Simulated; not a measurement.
Computed with DFT PBE, scalar-relativistic, plane waves, PAW. All cells share a 420 eV cutoff and Γ-centred k meshes spaced at most about 0.3 Å⁻¹ (about 0.25 or finer for metals, 2π included). No spin polarisation.

These are static total energies at zero pressure.

Compare these two cells of Cu3O2, each relaxed at this level.

A.

```xyz
5
Lattice="-2.0335 2.0335 3.6697 2.0335 -2.0335 3.6697 2.0335 2.0335 -3.6697" Properties=species:S:1:pos:R:3 pbc="T T T"
Cu    2.0335    0.0000    1.8349
Cu    0.0000    2.0335    1.8349
Cu    0.0000    0.0000    0.0000
O     2.0335    0.0000    0.0000
O     0.0000    2.0335    0.0000
```

B.

```xyz
5
Lattice="1.4626 0.8444 6.9179 -1.4626 0.8444 6.9179 0.0000 -1.6889 6.9179" Properties=species:S:1:pos:R:3 pbc="T T T"
Cu    0.0000    0.0000    0.0000
Cu    0.0000    0.0000    4.3818
Cu    0.0000    0.0000   16.3719
O     0.0000    0.0000    8.1653
O     0.0000    0.0000   12.5884
```

Task: Which form is favoured at zero pressure, and by what margin per atom?

Result: A is lower, by 48 meV/atom. A has space group I4/mmm (No. 139), 12.1 Å³/atom and no gap on its mesh; B has the anti-tetradymite type, space group R-3m (No. 166), 10.3 Å³/atom and no gap. Counting O atoms around Cu (those within 1.25 times the shortest such distance or 1.15 times the sum of covalent radii; a slash parts the counts of unlike sites), A has Cu 2/4 and B has Cu 3/6. The lower one is the more open, so pressure narrows the difference. Origin: A, reached from a Materials Project cell; B, invented. The lowest form computed isn't among them: it has space group R-3m (No. 166), 13.4 Å³/atom and lies 85 meV/atom below the best shown.

In I4/mmm, R-3m an odd number of electrons in the primitive cell allows no gap without spin; a larger cell or a magnetic state could open one. A magnetic state wasn't ruled out in cells without spin, among them I4/mmm, R-3m. No Hubbard U is applied to the 3d shell of Cu. Cells relaxed within their symmetry can be saddle points. Some candidate types were left out of the draw beforehand, so a known form may be missing.

The preference for A by 48 meV/atom probably reflects how well its sites suit copper. Two of the three Cu atoms sit in linear O–Cu–O units with bonds of 1.8349 Å, the usual environment of d¹⁰ Cu(I), while the third has a square of O at 2.0335 Å, typical of d⁹ Cu(II). That pattern matches the formal charge balance of two Cu(I) and one Cu(II) per formula unit, and the same pair of environments occurs in the known mixed-valence oxide paramelaconite.

B instead places Cu in octahedral and three-fold pyramidal sites with longer Cu–O bonds, and stacks neighbouring Cu layers directly against each other. The close Cu–Cu contacts there suggest some metallic bonding, which together with the denser packing evidently doesn't make up for the weaker Cu–O bonding.

The ordering holds only between these two cells: A is not the ground state, since another form lies 85 meV/atom lower. Nor does the comparison show whether any Cu3O2 phase would survive against separation into Cu2O and CuO.
